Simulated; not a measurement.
# CaO: a single-point run

Aim: a sound single-point run of CaO. The structure is shown as the input types it. The cell is built on a prototype (zincblende) and needn't be the phase found in nature.

Program: an electronic-structure code. Level of theory: density functional or hybrid calculation with the settings of its input, plane waves (as first typed). These are calculated values, not measurements.

5 further runs of the same task are left out: 1 for a known fault of the program, 4 that didn't finish.

**1. The structure to begin with**

Symmetry: F-43m, No. 216, cubic system. The conventional cell has a = 5.213 Å, b = 5.213 Å, c = 5.213 Å, α = 90.00°, β = 90.00°, γ = 90.00°. Around Ca (site symmetry -43m) lie 4 O at 2.26 Å. O (site symmetry -43m) is surrounded by 4 Ca at 2.26 Å.

Coordinates:

```
Ca O
1.0
     0.00000    2.60673    2.60673
     2.60673    0.00000    2.60673
     2.60673    2.60673    0.00000
Ca O
1 1
Direct
  0.00000 0.00000 0.00000
  0.25000 0.25000 0.25000
```

**2. The calculation**

Contents of input.yaml:

```yaml
crystal:
  lattice:
    - [0.0, 2.6067317416, 2.6067317416]
    - [2.6067317416, 0.0, 2.6067317416]
    - [2.6067317416, 2.6067317416, 0.0]
  atoms:
    - { symbol: Ca, position: [0.0, 0.0, 0.0] }
    - { symbol: O, position: [0.25, 0.25, 0.25] }
kpoints:
  mp_grid: { grid: [6, 6, 6] }
hamiltonian:
  xc: r2scan
scf:
  occupations: { method: fixed }
  n_extra_bands: 4
  max_iter: 98
output:
  forces: true
  stress: true
  eigenvalues: true
basis:
  ecutwfc: 80
```

Run with:

```sh
> dft run input.yaml --threads 4 --pin off --max-ram 3686MiB --backend cpu --events-out ev --progress --plain --runs-dir out
```

What happens when this is run?

The run converged and reported no error, with warnings (cutoff below recommended, metallic iterate). It gives a pressure of -36 GPa, which is large.

Look at the input: basis.ecutwfc is 80. The basis cutoff is far too low: the plane waves can't represent the orbitals near the cores. The potentials' recommended cutoff is 500 eV.

To check: delete basis.ecutwfc (the default then holds).

Time and hardware: of two timed runs behind this (inputs of 2 atoms), the shorter took 0.44 s of wall time and the longer 0.93 s, on 4 threads (processor not recorded). For example: r2SCAN single point, 0.93 s. The program was a development build.
